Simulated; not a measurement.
Input

```yaml
crystal:
  lattice:
    - [2.694887371, 0.0, 0.0]
    - [-1.3474436855, 2.3338409236, 0.0]
    - [0.0, 0.0, 4.7831263496]
  atoms:
    - { symbol: Mo, position: [0.3333333333, 0.6666666667, 0.25] }
    - { symbol: Mo, position: [0.6666666667, 0.3333333333, 0.75] }
hamiltonian:
  xc: rpbe
  pseudopotentials:
    kind: paw
    paw:
      Mo: "pseudopotentials/Mo.paw"
basis:
  ecutwfc: 420
  fft_grid_basis: typed
kpoints:
  mp_grid: { grid: [15, 15, 7], shift: [0, 0, 0] }
magnetization:
  spin_polarized: false
scf:
  occupations: { method: fermi_dirac, width: 0.1 }
  lower_state_search: "off"
output:
  stress: true
```

Output

```
Engine: dft, aarch64-unknown-linux-gnu
Pseudopotentials: kind: paw
Pseudopotential: Mo, paw, valence charge 14, recommended cutoff 420 eV (normal) 
Functional definition: RPBE
  parameter kappa = 0.804
  parameter beta = 0.06672455060314922
  exchange = rpbe_x(kappa = kappa, mu = beta*pi^2/3)
  correlation = pbe_c(beta = beta)
Crystal: 2 atoms, lattice volume = 30.083 Å³
Basis set: ecut = 420 eV, 597 PW (Γ)
Bands: 18, of which v1, the nominal top of the filled ones, is band 14 counted from 1 (13 counted from 0)
Symmetry: 24 space group operations
Space group: P63/mmc (ITA 194), of the structure as read, at distance tolerance 3.1e-5 Å
k-points: 108 of 1575
Non-local potential: Mo, projectors of the file, l = 0: 3, l = 1: 2, l = 2: 2, l = 3: 1
PAW form: soft (Blöchl's): semilocal exchange-correlation on the pseudo side does not see the compensation charge
PAW frozen core: Mo, regenerated for the run's functional, and the local potential with it (the file was generated under x = pbe(κ = 0.804, μ = 0.2195149727645171), c = pbe(β = 0.06672455060314922))
PAW one-centre angular grid: Mo, 590 points (default); XC on 64 Gauss nodes
Initial density: superposition of atomic densities (neutral atoms: chi_scale 0, normalization atom), corrected by the library's trained network
Initial wavefunctions: pseudopotential atomic-orbital guess
Functional: x = rpbe, c = pbe(β = 0.06672455060314922)
SCF iter   1: F=—  HF=-9925.065924 eV  |F-HF|=—  |Δ(HF+E_count)|=         —  Δρ=6.97e-3  dr2=1.20e-2  ethr=1.77e-3  ⟨swp⟩=5.1  Hψ=8713  notcnv=0
SCF iter   2: F=—  HF=-9925.063740 eV  |F-HF|=—  |Δ(HF+E_count)|=   2.18e-3  Δρ=4.20e-3  dr2=4.39e-3  ethr=4.27e-5  ⟨swp⟩=1.2  Hψ=2840  notcnv=0
SCF iter   3: F=—  HF=-9925.062860 eV  |F-HF|=—  |Δ(HF+E_count)|=   8.80e-4  Δρ=5.81e-4  dr2=6.50e-5  ethr=1.57e-5  ⟨swp⟩=2.1  Hψ=2723  notcnv=0
SCF iter   4: F=—  HF=-9925.062853 eV  |F-HF|=—  |Δ(HF+E_count)|=   7.19e-6  Δρ=1.53e-4  dr2=4.37e-6  ethr=2.32e-7  ⟨swp⟩=2.2  Hψ=3351  notcnv=0
SCF iter   5: F=—  HF=-9925.062852 eV  |F-HF|=—  |Δ(HF+E_count)|=   1.25e-6  Δρ=3.90e-5  dr2=2.36e-7  ethr=1.56e-8  ⟨swp⟩=2.0  Hψ=3256  notcnv=0
SCF iter   6: F=-9925.062852 eV  HF=-9925.062852 eV  |F-HF|=1.73e-10  |Δ(HF+E_count)|=   3.16e-8  Δρ=4.54e-6  dr2=3.92e-9  ethr=3.57e-10  ⟨swp⟩=4.0  Hψ=6204  notcnv=0
SCF 1 converged in 6 iterations: F = -9925.062852 eV  dr2 = 3.92e-9
SCF converged after 6 iterations
Free energy (F): -9925.062852 eV
Harris-Foulkes:  -9925.062852 eV  (|F-HF|=1.73e-10)
Internal energy: -9924.983943 eV  (E = F + TS)
E sigma→0 (E₀):  -9925.023397 eV
Entropy (-TS):   -0.078909 eV (-39.454 meV/atom)
Fermi energy:    21.839930 eV
--- Per-component energies (eV) ---
  E_band       = -78.746721
  E_kinetic    = 887.909619
  E_local      = -1522.733571  (includes V_loc(G=0)·N_el)
  E_nonlocal   = 285.571158
  E_hartree    = 509.114336
  E_xc         = -368.927712
  E_vxc        = -460.127921  (∫ρ·V_xc dr)
  E_paw        = -6416.984845  (= ΣΔE_a)
  E_vpaw       = -287.595456  (= ΣTr[D̂ρ^β])
  E_aug_tail   = 0.000093  (compensation charges beyond the density's cutoff)
  E_ewald      = -3298.750856
  E_core_change = -0.182165  (= ΣΔE_core)
  E_smearing   = -0.078909  (= −TS)
  E_closure    = 0.000000  (closes the sum)
  Σ components = -9925.062852   (vs F -9925.062852, Δ=0.00e0)
--- Stress (GPa, compression-positive) ---
       23.881283       0.000000       0.000000
        0.000000      23.881283       0.000000
        0.000000       0.000000      20.012146
  P = ⅓ Tr σ = 22.5916 GPa (225.916 kbar)
```

Time and hardware: the RPBE equation of state behind this (2 atoms in its input) took 1.4 s of wall time on 2 threads of Arm Neoverse V1. The host was shared, so the time is rough. The program was a development build.
